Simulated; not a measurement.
Theory: DFT PBE, scalar-relativistic, plane waves, PAW. All cells share a 420 eV cutoff and Γ-centred k meshes spaced at most about 0.3 Å⁻¹ (2π included). No spin polarisation.

Temperature and zero-point effects are left out.

Question: Which of these relaxed structures of AlB3As4 is the lowest in energy?
1.

```
Al B As
1.0
     3.52943    0.00000    0.00000
     0.00000    3.52943    0.00000
     0.00000    0.00000   10.31182
Al B As
1 3 4
Direct
  0.00000 0.00000 0.00000
  0.50000 0.50000 0.27086
  0.00000 0.00000 0.50000
  0.50000 0.50000 0.72914
  0.50000 0.00000 0.38545
  0.00000 0.50000 0.61455
  0.50000 0.00000 0.84259
  0.00000 0.50000 0.15741
```

2.

```
Al B As
1.0
     5.06647    0.00000    0.00000
     0.00000    5.06647    0.00000
     0.00000    0.00000    5.06647
Al B As
1 3 4
Cartesian
  0.0000 0.0000 0.0000
  0.0000 2.5332 2.5332
  2.5332 0.0000 2.5332
  2.5332 2.5332 0.0000
  1.3497 1.3497 3.7167
  1.3497 3.7167 1.3497
  3.7167 1.3497 1.3497
  3.7167 3.7167 3.7167
```

3.

```
Al B As
1.0
    -2.53247    2.53247    5.02789
     2.53247   -2.53247    5.02789
     2.53247    2.53247   -5.02789
Al B As
1 3 4
Direct
  0.50000 0.50000 0.00000
  0.75000 0.25000 0.50000
  0.25000 0.75000 0.50000
  0.00000 0.00000 0.00000
  0.90815 0.35880 0.00000
  0.64120 0.64120 0.54935
  0.35880 0.90815 0.00000
  0.09185 0.09185 0.45065
```

Answer: 1. The next of these, cell 3, lies 14 meV/atom higher. Forms: cell 1 P-4m2; cell 3 I-42m; cell 2 P-43m. Counting As atoms around Al and B (those within 1.25 times the shortest such distance or 1.15 times the sum of covalent radii): cell 1 has Al 4, B 4; cell 3 has Al 4, B 4; cell 2 has Al 4, B 4. All come from invented guesses.

Cells relaxed within their symmetry can be saddle points. Some types were kept out of the candidates beforehand, so the set may lack a known form.
